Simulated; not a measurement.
Here is an unrelaxed guess for Se.

```
CELL_PARAMETERS angstrom
6.06459 0.00000 0.00000
-3.03230 5.25209 0.00000
0.00000 0.00000 5.06615
ATOMIC_POSITIONS crystal
Se 0.00000 0.00000 0.00000
Se 0.50000 0.00000 0.50000
Se 0.50000 0.50000 0.50000
Se 0.00000 0.50000 0.50000
Se 0.33333 0.66667 0.00000
Se 0.66667 0.33333 0.00000
```

Computed with DFT PBE, scalar-relativistic, plane waves, PAW. Cutoff 420 eV; k points 3×3×4 on the computed 6-atom cell (Γ-centred); Gaussian smearing, width 0.10 eV; no spin polarisation.

Energies count from the standard state of Se at the same level.

Q: Estimate its pressure, forces and energy as it stands.

A: The pressure is -6.9 GPa (the mean over three directions, positive in compression), the largest force is 0.00 eV/Å (symmetry fixes the atoms), and the energy is +0.86 eV/atom against the standard state. The shortest distance is 3.03 Å.

Q: Is it a good guess?

A: A rough one: relaxing gains about 0.26 eV/atom (the start's value is from the coarse mesh, so the gain is rough) in 19 ionic steps and ends at +0.61 eV/atom on the finer mesh. The symmetry stays P6/mmm (No. 191). The volume per atom shrinks by 5.1 %, from 26.9 to 25.5 Å³. The shortest distance goes from 3.03 Å (Se–Se) to 2.70 Å (Se–Se). The ratio c/a of the conventional cell changes by a factor of 0.60. Conventional cell: a = 7.078 Å, c = 3.528 Å. Around Se on a site of symmetry 6/mmm lie 2 Se at 3.53 Å and 18 Se at 3.95–4.09 Å (long against the sum of covalent radii); Se on a site of symmetry mmm has 4 Se at 2.70 Å, 6 Se at 3.53–3.54 Å and 4 Se at 3.95 Å; Se on a site of symmetry -6m2 has 6 Se at 2.70 Å.

The last run used a 6×6×10 mesh (in the run's order of axes) for its 6-atom cell and Gaussian smearing of 0.10 eV. The cell is a metal run without spin; a magnetic state may lie lower. The reference form of Se is held partly by dispersion forces, which this level lacks. The relaxation can't lower the symmetry of the start, and the grade says only how near the guess is to its own end. A structure relaxed within its symmetry needn't be a true minimum. Another cell of Se relaxed alike, in Pmmm, lies 0.41 eV/atom lower, so this cell isn't the stable form at this level.

Wall times, where recorded: PBE single point (6 atoms), 9.4 s; PBE cell relaxation (4 runs, 2 to 6 atoms), 62 s to 8.1 min each. They ran on one thread of Arm Neoverse N1 or Intel Xeon Platinum 8259CL (Skylake/Cascade Lake). Launch command: `dft run input.yaml --threads 1 --pin off --max-ram 2560MiB --backend cpu --events-out ev --progress --plain --runs-dir out`. Each time covers all that its run computed. The hosts were shared, so the times are rough. The program was a development build.
